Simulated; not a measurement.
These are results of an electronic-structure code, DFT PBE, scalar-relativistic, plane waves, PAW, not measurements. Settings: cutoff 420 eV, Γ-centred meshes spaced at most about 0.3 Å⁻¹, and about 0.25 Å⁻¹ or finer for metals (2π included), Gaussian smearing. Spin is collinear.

Each guess is relaxed in cell and atoms at zero pressure, on a coarse mesh first where it starts far from rest and then on a converged one. The steps can't lower the symmetry of the start, but it can rise. Energies are static (0 K, no zero-point motion).

Two unrelaxed guesses for VWS₃:

A. (collinear spin from parallel moments)

```xyz
5
Lattice="4.8152 0.0000 0.0000 0.0000 4.8152 0.0000 0.0000 0.0000 4.8152" Properties=species:S:1:pos:R:3 pbc="T T T"
V     0.0000    0.0000    0.0000
W     2.4076    2.4076    2.4076
S     0.0000    2.4076    2.4076
S     2.4076    2.4076    0.0000
S     2.4076    0.0000    2.4076
```

B. (collinear spin from parallel moments)

```xyz
5
Lattice="4.5198 0.0000 0.0000 0.0000 4.5198 0.0000 0.0000 0.0000 4.5198" Properties=species:S:1:pos:R:3 pbc="T T T"
V     2.2599    2.2599    2.2599
W     0.0000    0.0000    0.0000
S     2.2599    2.2599    0.0000
S     2.2599    0.0000    2.2599
S     0.0000    2.2599    2.2599
```

**Question.** Do they relax into the same structure? If not, which is lower?

**Answer.** No. A ends lower, by 0.35 eV/atom. A: Pm-3m at 22.3 Å³/atom → Pm-3m (cubic perovskite type) at 20.5 Å³/atom; B: Pm-3m at 18.5 Å³/atom → Pm-3m (cubic perovskite type) at 18.7 Å³/atom. Counting S atoms around V and W (those within 1.25 times the shortest such distance or 1.15 times the sum of covalent radii, 1.27 where that leaves under three; the shortest distance is added where it exceeds 1.18 times the sum of covalent radii), the end of A has V 12 from 3.3 Å, W 6 and the end of B has V 6, W 12 from 3.2 Å. End of A. Conventional cell: a = 4.681 Å. V has 12 S at 3.31 Å; S has 2 W at 2.34 Å, 4 V at 3.31 Å and 8 S at 3.31 Å; W is surrounded by 6 S at 2.34 Å. End of B. Conventional cell: a = 4.537 Å. V has 6 S at 2.27 Å; S has 2 V at 2.27 Å, 4 W at 3.21 Å and 8 S at 3.21 Å; W is surrounded by 12 S at 3.21 Å.

Ends held by symmetry can be saddle points. Neither end is the lowest form computed: that has space group P-6m2 (No. 187) and lies 117 meV/atom below the better end. Even the lowest of the cells shown lies +0.34 eV/atom against the elements. These runs have no spin–orbit coupling, which can matter for W. No Hubbard U is applied to the 3d shell of V. Another magnetic order may lie lower. Some structure types and database cells were kept out of the candidates from the start, so a known form may be missing.
